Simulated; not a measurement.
Method: DFT PBE, scalar-relativistic, plane waves, PAW. The screen uses 420 eV, coarse Γ-centred meshes (up to 0.6 Å⁻¹ on the start cell), Gaussian smearing of 0.2 eV, tolerances of 0.08 eV/Å and 0.8 GPa and 16 steps at most, with the symmetry of each start kept. No spin polarisation. Energies are free energies per atom, good to some tens of meV/atom, end volumes are rough, and groups of ends are read at 0.1 Å.

Two trial cells of Rb₂PdC₂, not yet relaxed:

Cell 1.

Space group P6/mmm (No. 191). a = 5.450 Å, b = 5.450 Å, c = 5.602 Å, α = 90.00°, β = 90.00°, γ = 120.00°
| atom | site | symmetry | x | y | z |
| --- | --- | --- | --- | --- | --- |
| Rb | 2d | -6m2 | 0.3333 | 0.6667 | 0.5000 |
| Pd | 1a | 6/mmm | 0.0000 | 0.0000 | 0.0000 |
| C | 2e | 6mm | 0.0000 | 0.0000 | 0.3340 |

Cell 2.

Space group I4/mmm (No. 139). a = 4.728 Å, b = 4.728 Å, c = 11.126 Å, α = 90.00°, β = 90.00°, γ = 90.00°
| atom | site | symmetry | x | y | z |
| --- | --- | --- | --- | --- | --- |
| Rb | 4d | -4m2 | 0.0000 | 0.5000 | 0.2500 |
| Pd | 2a | 4/mmm | 0.0000 | 0.0000 | 0.0000 |
| C | 4e | 4mm | 0.0000 | 0.0000 | 0.3750 |

Question: Which is lower as given, and which after relaxing?

Answer: As given, cell 1 is lower by 1.80 eV/atom. Relaxed, cell 1 is lower by 0.69 eV/atom, so the order holds. Cell 1 goes from P6/mmm at 28.8 Å³/atom to P6/mmm at 29.2 Å³/atom and gains 0.80 eV/atom. Cell 2 goes from I4/mmm at 24.9 Å³/atom to I4/mmm at 24.9 Å³/atom and gains 1.90 eV/atom. The closest pair in cell 1 goes from C–C at 1.86 Å to C–C at 1.28 Å. The closest pair in cell 2 goes from Rb–C at 2.74 Å to C–C at 1.27 Å. At the end: counting C atoms around Pd and Rb (those within 1.25 times the shortest such distance or 1.15 times the sum of covalent radii, 1.27 where that leaves under three; a plus sign parts nearer from farther groups; the shortest distance is added where it exceeds 1.18 times the sum of covalent radii), cell 1 has Rb 6, Pd 2 and cell 2 has Rb 4, Pd 8+2 from 3.6 Å. Cell 1 and cell 2 both hold C–C pairs.

Of two of the runs behind this (PBE cell relaxation; inputs of 5 atoms), the shorter took 6.5 s of wall time and the longer 12 s, on one thread of AMD EPYC 9R45 (Zen 5). Launch command: `dft run input.yaml --threads 1 --pin off --max-ram 2560MiB --backend cpu --events-out ev --progress --plain --runs-dir out`. The hosts were shared, so the times are rough. The program was a development build.
